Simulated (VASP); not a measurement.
**PbSe2: relaxation of cell and atoms with PBE+D3(BJ)**

The system is PbSe2.

```xyz
3
Lattice="2.0058 1.1580 6.2301 -2.0058 1.1580 6.2301 0.0000 -2.3161 6.2301" Properties=species:S:1:pos:R:3 pbc="T T T"
Pb    0.0000    0.0000    0.0000
Se    0.0000    0.0000    4.6000
Se    0.0000    0.0000   14.0902
```

The cell was built by a generator and needn't be a form met in nature.

* Program: VASP 6.6.1
* Task: relaxation of cell and atoms
* Functional: PBE
* Dispersion: D3(BJ)
* Potentials or basis: VASP PAW PBE potentials, release 64 (Pb_d, Se)
* Cutoff: 600 eV
* k mesh: 6 × 6 × 6
* Occupations: fermi-dirac, width 0.02 eV
* Spin: no spin polarisation
* Dipole correction: no
* Further INCAR settings: ALGO = Normal; EDIFF = 1e-06; IBRION = 2; EDIFFG = -0.005; NSW = 80; ISIF = 3

The relaxed volume is 26.31 Å³/atom and the relaxed cell is a = 6.053 Å, b = 6.053 Å, c = 6.053 Å, α = 38.98°, β = 38.98°, γ = 38.98°. The space group after relaxing (to 0.05 Å) is R-3m (No. 166), the energy gained by relaxing is 65.3 meV/atom and the ionic steps are 28. The pressure after relaxing is 0.0 GPa, the band gap on the k mesh is none (metal or under the smearing width) and the dispersion energy per atom is -0.377 eV.

The path:
```csv
step,energy change (eV),largest force (eV/Å),pressure (GPa),volume (Å³)
1,0.0000,0.3364,-0.13,86.82
2,-0.0106,0.2792,-0.36,86.53
3,-0.0370,0.1460,-0.94,85.64
4,-0.0882,0.1029,-1.76,83.88
5,-0.1151,0.3164,-2.14,80.43
6,-0.1238,0.1622,-2.29,81.72
7,-0.1285,0.1682,-2.19,81.41
8,-0.1405,0.1917,-1.80,80.46
9,-0.1522,0.2543,-0.85,78.58
10,-0.1564,0.2347,-0.76,78.55
11,-0.1675,0.1735,-0.51,78.44
12,-0.1814,0.0283,0.06,78.21
13,-0.1712,0.2921,1.42,77.75
14,-0.1837,0.0846,0.49,78.06
15,-0.1865,0.0773,0.27,78.44
16,-0.1909,0.0492,-0.39,79.57
17,-0.1910,0.0428,-0.52,79.82
18,-0.1937,0.0556,-0.28,79.53
19,-0.1945,0.0679,-0.07,79.30
20,-0.1945,0.0689,-0.05,79.29
21,-0.1948,0.0587,-0.05,79.20
22,-0.1955,0.0292,0.05,78.94
23,-0.1951,0.0280,0.21,78.43
24,-0.1957,0.0114,0.10,78.79
25,-0.1957,0.0054,-0.09,79.04
26,-0.1957,0.0019,-0.02,78.93
27,-0.1958,0.0014,-0.01,78.93
28,-0.1958,0.0013,0.00,78.92
```

Final structure:
```yaml
crystal:
  lattice:
    - [2.01956, 1.16599, 5.58594]
    - [-2.01956, 1.16599, 5.58594]
    - [0.00000, -2.33198, 5.58594]
  atoms:
    - { symbol: Pb, position: [0.00000, 0.00000, 0.00000] }
    - { symbol: Se, position: [0.23001, 0.23001, 0.23001] }
    - { symbol: Se, position: [0.76999, 0.76999, 0.76999] }
```

Levels at points of the mesh, in eV from the Fermi level:
| k point | band 11 | band 12 | band 13 | band 14 | band 15 | band 16 |
| --- | --- | --- | --- | --- | --- | --- |
| (0.00, 0.00, 0.00) | -0.92 | -0.73 | -0.59 | -0.59 | 3.26 | 3.77 |
| (0.50, 0.00, 0.00) | -2.56 | -1.87 | -1.79 | 0.81 | 3.14 | 5.39 |
| (0.50, 0.50, 0.00) | -1.74 | -1.44 | -0.01 | 0.11 | 2.71 | 3.96 |
| (0.50, 0.50, 0.50) | -1.59 | -0.22 | -0.22 | 1.94 | 2.70 | 4.23 |

Wall time 36 min on 1 thread of AMD EPYC 7R13 Processor (Zen 3), with other jobs on the host, peak memory 0.43 GiB.

Caveat: pairwise dispersion overbinds metals, which lowers pressure and volume. The run has no spin-orbit coupling, so splittings on Pb are missing.
